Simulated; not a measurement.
The computed numbers are results of PBEsol, scalar-relativistic (no spin polarisation) in a plane-wave PAW code at 420 eV, Γ-centred 8×8×8 mesh, 0.05 eV Gaussian smearing. The datasets are the program's generated set soft_2.

A compound SrX3 has these computed properties.

| Item | Value |
| --- | --- |
| Space group | Pm-3m (No. 221) |
| Conventional cell | a = 4.725 Å, b = 4.725 Å, c = 4.725 Å, α = 90.00°, β = 90.00°, γ = 90.00° |
| Volume | 26.38 Å³/atom |
| Band gap | zero (metallic) |
| Density of states at the Fermi level | 0.53 states/(eV·atom) |
| Formation energy from the elements (0 K, uncorrected) | -0.42 eV/atom |
| Bulk modulus (Birch–Murnaghan) | 38 GPa |
| Pressure derivative B0′ | 6.0 |

Sites: Sr on 1a, X on 3c.

Task: Which element is X?
A. Au
B. Hg
C. Tl
D. Pb

Result: B. X is Hg, so the compound is SrHg3.

This is a trial structure made by placing the elements on a prototype's sites, so it needn't be the stable form.

No spin–orbit coupling, a notable omission for heavy elements.

Run times: 5 of the runs behind this (PBEsol single point; inputs of 4 atoms) took 3.6 to 21 s of wall time each (median 4 s), on 4 threads (processor not recorded). The program was a development build.
